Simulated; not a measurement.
# Trial structures of HCl₄: starts and ends

Level of theory: DFT PBE+D3(BJ), scalar-relativistic, plane waves, PAW. All cells share a 420 eV cutoff and Γ-centred k meshes spaced at most about 0.3 Å⁻¹ (about 0.25 or finer for metals, 2π included). No spin polarisation in the final relaxations.

Each guess was relaxed in cell and atoms at zero pressure, within the symmetry of its start. Temperature and zero-point effects are left out. Coordination counts Cl atoms around H (those within 1.25 times the shortest such distance or 1.15 times the sum of covalent radii, 1.27 where that leaves under three; a plus sign parts nearer from farther groups; the shortest distance is added where it exceeds 1.18 times the sum of covalent radii).

```
guess    made from  start group  V start (Å³/atom)  end group  V end (Å³/atom)  coordination at the end  gap on mesh (eV)  E over the lowest end (meV/atom)
    1  random cell        Pm-3m               25.5      Pm-3m             16.7           H 6 from 2.2 Å                 0                               354
    2    SnI4 type        P-43m               26.8      P-43m             17.6                      H 4                 0                               168
    3    NbF4 type       I4/mmm               26.7     I4/mmm             20.6                      H 2                 0                                 0
    4    Mn4N type        Pm-3m               22.9      Pm-3m             23.4        H 12+8 from 3.5 Å                 0                               542
    5    SiF4 type        I-43m               31.6      I-43m             19.1                      H 4                 0                               170
    6   Hg4Pt type        Im-3m               24.7          ?                ?                        ?                 ?                                 ?
    7  random cell        F-43m               24.3      F-43m             29.1                      H 4                 0                               193
```

Guess 6 as it starts:

```
CELL_PARAMETERS angstrom
-3.13859 3.13859 3.13859
3.13859 -3.13859 3.13859
3.13859 3.13859 -3.13859
ATOMIC_POSITIONS crystal
H 0.00000 0.00000 0.00000
Cl 0.00000 0.00000 0.50000
Cl 0.50000 0.00000 0.00000
Cl 0.00000 0.50000 0.00000
Cl 0.50000 0.50000 0.50000
```

Q: Fill in the missing row: what does this guess relax into, and where does it rank?

A: It ends in space group Im-3m (No. 229), with a = 5.723 Å, 18.7 Å³/atom and no gap. It lies 0.44 eV/atom over the lowest end, above guess 1 and below guess 4. Counting Cl atoms around H, this end has H 8 from 2.5 Å and the lowest (guess 3) has H 2.

```cif
data_structure
_symmetry_space_group_name_H-M 'Im-3m'
_symmetry_Int_Tables_number 229
_cell_length_a 5.7232
_cell_length_b 5.7232
_cell_length_c 5.7232
_cell_angle_alpha 90.000
_cell_angle_beta 90.000
_cell_angle_gamma 90.000
_cell_volume 187.46
loop_
_atom_site_label
_atom_site_type_symbol
_atom_site_symmetry_multiplicity
_atom_site_Wyckoff_symbol
_atom_site_fract_x
_atom_site_fract_y
_atom_site_fract_z
_atom_site_occupancy
H1 H 2 a 0.00000 0.00000 0.00000 1
Cl1 Cl 8 c 0.25000 0.25000 0.75000 1
```

Formation energies are uncorrected and refer to the elements' standard structures at the same level (Cl₂, H₂ as molecules).

Q: Is the lowest end bound against the elements?

A: No: its formation energy is +0.24 eV/atom. The separate elements lie lower, so it is unstable against them.

The k mesh leaves some 4 meV/atom of noise in the energy of each metallic cell. In I4/mmm, P-43m, I-43m, F-43m, Pm-3m at 16.7 Å³/atom and others an odd number of electrons in the primitive cell allows no gap without spin; a larger cell or a magnetic state could open one. A magnetic state wasn't ruled out in cells without spin, among them I4/mmm, P-43m, I-43m, F-43m, Pm-3m at 16.7 Å³/atom and others. With hydrogen, zero-point motion can shift formation energies by some tens of meV/atom. Cells relaxed within their symmetry can be saddle points. A lower structure may well exist outside this small set. Some candidate types were left out of the draw beforehand, so a known form may be missing.

Time and hardware: 7 of the runs behind this (PBE+D3(BJ) cell relaxation; inputs of 5 atoms) took 21 to 73 s of wall time each (median 43 s), on one thread of Intel Xeon at 2.5 GHz (Skylake/Cascade Lake). Launch command: `dft run input.yaml --threads 1 --pin off --max-ram 2560MiB --backend cpu --events-out ev --progress --plain --runs-dir out`. The hosts were shared, so the times are rough. The program was a development build.
